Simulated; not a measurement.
# From the elastic tensor of CdPbO2 to moduli and sound speeds

Theory: DFT PBEsol, scalar-relativistic, plane waves, PAW. Settings: 420 eV plane-wave cutoff, Γ-centred 12×12×8 mesh, Fermi-Dirac smearing of 0.15 eV. No spin polarisation.

Symmetry: P4/mmm, No. 123, tetragonal system. Conventional cell: a = 3.508 Å, b = 3.508 Å, c = 4.949 Å, α = 90.00°, β = 90.00°, γ = 90.00°. Cd (site symmetry 4/mmm) has 6 O at 2.47 to 2.48 Å as nearest neighbours. Pb (site symmetry 4/mmm) has 6 O at 2.47 to 2.48 Å as nearest neighbours. O (site symmetry 4/mmm) has 2 Pb at 2.47 Å and 4 Cd at 2.48 Å as nearest neighbours. O (site symmetry 4/mmm) has 2 Cd at 2.47 Å and 4 Pb at 2.48 Å as nearest neighbours.

The cell was built by swapping an element in a database structure (itself possibly hypothetical) and relaxing; it need not be the stable form of this composition. In a metal, frequencies and elastic constants depend on the k mesh and the smearing, soft modes and shear constants most. Spin–orbit coupling is left out, which matters for heavy elements. A semilocal functional can close a gap that the real compound has.

Relaxed-ion constants (GPa, on the Cartesian axes of the calculation):
C11 = 168.5, C12 = 99.5, C13 = 77.6, C22 = 168.5, C23 = 77.6, C33 = 190.6, C44 = 36.1, C55 = 36.1, C66 = 55.9 GPa; the others vanish.

Density 9.586 g/cm³; 4 atoms in 60.91 Å³.

The values that follow are for a polycrystal of randomly turned grains, by Hill's mean where one number stands.

```
Bulk modulus, Voigt / Reuss / Hill          : 115.2 / 115.2 / 115.2 GPa
Shear modulus, Voigt / Reuss / Hill         : 43.8 / 41.7 / 42.7 GPa
Young's modulus                             : 114 GPa
Poisson ratio                               : 0.335
Pugh ratio B/G                              : 2.70 (over 1.75, the rule of thumb for ductile)
Universal anisotropy index                  : 0.26
Longitudinal and transverse sound speeds    : 4239 and 2112 m/s
Debye temperature from the mean sound speed : 285 K
```

Cost: the PBEsol elastic-constant run behind this (4 atoms in its input) took 1.9 min of wall time on one thread (processor not recorded). The program was a development build.
